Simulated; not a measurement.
# Cu3N: levels along high-symmetry lines

```
N Cu
1.0
     0.00000    2.78984    2.78984
     2.78984    0.00000    2.78984
     2.78984    2.78984    0.00000
N Cu
1 3
Direct
  0.00000 0.00000 0.00000
  0.50000 0.50000 0.50000
  0.25000 0.25000 0.25000
  0.75000 0.75000 0.75000
```

Atom numbers follow the list: N1, Cu2, Cu3, Cu4.

The cell was built from the D03 type and relaxed in the same program, and has space group Fm-3m; it needn't be a known or the stable phase.

Method: DFT, PBE, all-electron LAPW, scalar-relativistic.

Sampling and basis: a Γ-centred 11×11×11 k mesh, Fermi–Dirac smearing of 0.05 eV, basis error target 1 meV/atom, no spin polarisation.

Points in fractions of the reciprocal vectors of this cell: Γ (0, 0, 0), X (0.5, 0, 0.5), U (0.625, 0.25, 0.625), K (0.375, 0.375, 0.75), L (0.5, 0.5, 0.5), W (0.5, 0.25, 0.75). The path joins them by straight lines in the order Γ–X–U–K–Γ–L–W–X; legs that retrace an earlier one aren't tabulated. Energies are in eV from the Fermi level.

Metal or insulator at this level of theory?

No gap opens: metallic or semimetallic.

Tabulate bands 27 to 34, counted from the lowest band of the run, along the path.


```
k (1/Å)  point  band 27  band 28  band 29  band 30  band 31  band 32  band 33  band 34
   0.00      Γ    -1.63    -1.51    -1.51    -0.09    -0.09    -0.09     6.40     6.40
   0.16           -1.65    -1.52    -1.47    -0.09    -0.05    -0.05     6.03     6.03
   0.32           -1.62    -1.52    -1.45    -0.07    -0.02    -0.02     5.52     5.52
   0.48           -1.53    -1.52    -1.48    -0.12    -0.12     0.00     5.09     5.25
   0.64           -1.55    -1.53    -1.43    -0.41    -0.41     0.14     4.44     4.76
   0.80           -1.64    -1.53    -1.36    -0.80    -0.80     0.29     4.00     4.55
   0.97           -1.73    -1.54    -1.33    -1.17    -1.17     0.37     3.85     4.44
   1.13      X    -1.80    -1.54    -1.34    -1.34    -1.32     0.39     3.83     4.40
   1.18           -1.80    -1.53    -1.35    -1.34    -1.31     0.41     3.83     4.38
   1.24           -1.79    -1.51    -1.36    -1.34    -1.30     0.49     3.83     4.31
   1.30           -1.79    -1.48    -1.36    -1.34    -1.30     0.60     3.84     4.19
   1.35           -1.78    -1.43    -1.37    -1.34    -1.30     0.73     3.84     4.02
   1.41           -1.77    -1.37    -1.36    -1.34    -1.30     0.88     3.81     3.84
   1.47           -1.76    -1.36    -1.34    -1.30    -1.30     1.02     3.57     3.84
   1.52      U    -1.72    -1.36    -1.34    -1.28    -1.21     1.14     3.31     3.83
   1.62           -1.71    -1.43    -1.34    -1.26    -1.16     1.30     3.16     3.85
   1.72           -1.71    -1.51    -1.34    -1.26    -1.11     1.65     2.94     3.90
   1.82           -1.70    -1.56    -1.33    -1.29    -1.08     2.05     2.64     3.97
   1.92           -1.70    -1.56    -1.33    -1.29    -1.08     2.05     2.64     3.97
   2.02           -1.71    -1.51    -1.34    -1.26    -1.11     1.65     2.94     3.90
   2.12           -1.71    -1.43    -1.34    -1.26    -1.16     1.30     3.16     3.85
   2.21      K    -1.72    -1.36    -1.34    -1.28    -1.21     1.14     3.31     3.83
   2.38           -1.52    -1.44    -1.34    -1.14    -0.92     1.28     2.67     3.79
   2.56           -1.53    -1.34    -1.24    -0.89    -0.62     0.84     2.64     3.73
   2.73           -1.58    -1.35    -1.23    -0.54    -0.38     0.33     3.12     3.75
   2.90           -1.59    -1.57    -1.38    -0.23    -0.21     0.16     3.91     4.00
   3.07           -1.66    -1.53    -1.41    -0.15    -0.04     0.08     4.64     4.92
   3.24           -1.66    -1.51    -1.47    -0.11    -0.05    -0.03     5.64     5.92
   3.41      Γ    -1.63    -1.51    -1.51    -0.09    -0.09    -0.09     6.40     6.40
   3.55           -1.66    -1.49    -1.49    -0.09    -0.09    -0.04     5.73     6.34
   3.69           -1.68    -1.49    -1.49    -0.07    -0.07     0.03     4.63     6.14
   3.83           -1.69    -1.51    -1.51    -0.04    -0.04    -0.03     3.72     5.83
   3.97           -1.71    -1.56    -1.56    -0.31    -0.02    -0.02     3.15     5.49
   4.10           -1.63    -1.63    -1.53    -0.73    -0.01    -0.01     2.92     5.18
   4.24           -1.69    -1.69    -1.45    -0.98     0.00     0.00     2.87     4.98
   4.38      L    -1.71    -1.71    -1.56    -0.97     0.01     0.01     2.88     4.91
   4.50           -1.70    -1.69    -1.55    -0.88    -0.05     0.07     2.84     4.78
   4.61           -1.68    -1.63    -1.51    -0.82    -0.22     0.33     2.76     4.51
   4.72           -1.67    -1.57    -1.44    -0.93    -0.48     0.80     2.67     4.27
   4.84           -1.68    -1.52    -1.38    -1.12    -0.78     1.38     2.60     4.10
   4.95           -1.70    -1.54    -1.33    -1.28    -1.03     1.99     2.56     4.00
   5.07           -1.73    -1.66    -1.32    -1.32    -1.17     2.54     2.59     3.94
   5.18      W    -1.75    -1.75    -1.32    -1.32    -1.20     2.54     2.93     3.93
   5.26           -1.79    -1.68    -1.34    -1.31    -1.20     2.15     3.35     3.90
   5.34           -1.81    -1.61    -1.37    -1.30    -1.22     1.65     3.87     3.91
   5.42           -1.81    -1.53    -1.40    -1.30    -1.25     1.21     3.86     4.09
   5.50           -1.80    -1.46    -1.45    -1.30    -1.28     0.86     3.84     4.17
   5.58           -1.80    -1.49    -1.40    -1.31    -1.30     0.60     3.84     4.27
   5.66           -1.80    -1.53    -1.36    -1.33    -1.31     0.44     3.83     4.36
   5.74      X    -1.80    -1.54    -1.34    -1.34    -1.32     0.39     3.83     4.40
```

Run time: the run behind this (4 atoms in its input) needed 40 s (wall time) on one thread (processor not recorded). Launch command: `dft run input.yaml --threads 1 --pin off --max-ram 3072MiB --backend cpu --events-out ev --progress --plain --runs-dir out`. The program was a development build.
